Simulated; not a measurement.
**Trial structures of Ge3Pd: starts and ends**

All numbers below come from DFT PBE, scalar-relativistic, plane waves, PAW. Settings: cutoff 420 eV, Γ-centred meshes spaced at most about 0.3 Å⁻¹, and about 0.25 Å⁻¹ or finer for metals (2π included), Gaussian smearing. No spin polarisation in the final relaxations.

Each guess was relaxed in cell and atoms at zero pressure, within the symmetry of its start. All energies are static (0 K, no zero-point motion). Coordination counts Ge atoms around Pd (those within 1.25 times the shortest such distance or 1.15 times the sum of covalent radii, 1.27 where that leaves under three; a plus sign parts nearer from farther groups).

| guess | made from | start group | V start (Å³/atom) | end group | V end (Å³/atom) | coordination at the end | gap on mesh (eV) | E over the lowest end (meV/atom) |
| --- | --- | --- | --- | --- | --- | --- | --- | --- |
| 1 | random cell | Pm-3m | 18.9 | ? | ? | ? | ? | ? |
| 2 | random cell | P4/mmm | 18.0 | P4/mmm | 18.5 | Pd 6 | 0 | 14 |
| 3 | Ti3Ir type | Pm-3n | 19.9 | Pm-3n (A15) | 18.0 | Pd 12 | 0 | 36 |
| 4 | random cell | P-62m | 18.8 | P-62m | 18.7 | Pd 6 | 0 | 0 |
| 5 | random cell | P4mm | 17.8 | P4mm | 18.2 | Pd 4+4+4 | 0 | 31 |

Guess 1 as it starts:

```
CELL_PARAMETERS angstrom
4.22980 0.00000 0.00000
0.00000 4.22980 0.00000
0.00000 0.00000 4.22980
ATOMIC_POSITIONS crystal
Ge 0.00000 0.50000 0.50000
Ge 0.50000 0.00000 0.50000
Ge 0.50000 0.50000 0.00000
Pd 0.00000 0.00000 0.00000
```

**Question.** Predict the end of this guess and its energy over the lowest end.

**Answer.** It ends in the Cu3Au (L1_2) type, space group Pm-3m (No. 221), with a = 4.146 Å, 17.8 Å³/atom and no gap. It lies 41 meV/atom over the lowest end, within the noise of guess 3 and so the highest of the set. Counting Ge atoms around Pd, this end has Pd 12 and the lowest (guess 4) has Pd 6.

```cif
data_structure
_symmetry_space_group_name_H-M 'P 1'
_symmetry_Int_Tables_number 1
_cell_length_a 4.1459
_cell_length_b 4.1459
_cell_length_c 4.1459
_cell_angle_alpha 90.000
_cell_angle_beta 90.000
_cell_angle_gamma 90.000
_cell_volume 71.26
loop_
_atom_site_label
_atom_site_type_symbol
_atom_site_fract_x
_atom_site_fract_y
_atom_site_fract_z
_atom_site_occupancy
Ge1 Ge 0.00000 0.50000 0.50000 1
Ge2 Ge 0.50000 0.00000 0.50000 1
Ge3 Ge 0.50000 0.50000 0.00000 1
Pd1 Pd 0.00000 0.00000 0.00000 1
```

Formation energies are uncorrected and refer to the elements' standard structures at the same level.

**Question.** Is the lowest end bound against the elements?

**Answer.** No: its formation energy is +0.03 eV/atom. It can't be a ground state, since the elements alone are lower.

For metals, differences of a few meV/atom aren't resolved. Cells relaxed within their symmetry can be saddle points. A lower structure may well exist outside this small set. Some candidate types were left out of the draw beforehand, so a known form may be missing.

Run times: 5 of the runs behind this (PBE cell relaxation; inputs of 4 to 8 atoms) took 54 s to 12 min of wall time each (median 2.3 min), on one thread of Arm Neoverse V1. Launch command: `dft run input.yaml --threads 1 --pin off --max-ram 2560MiB --backend cpu --events-out ev --progress --plain --runs-dir out`. The hosts were shared with other jobs. The program was a development build.
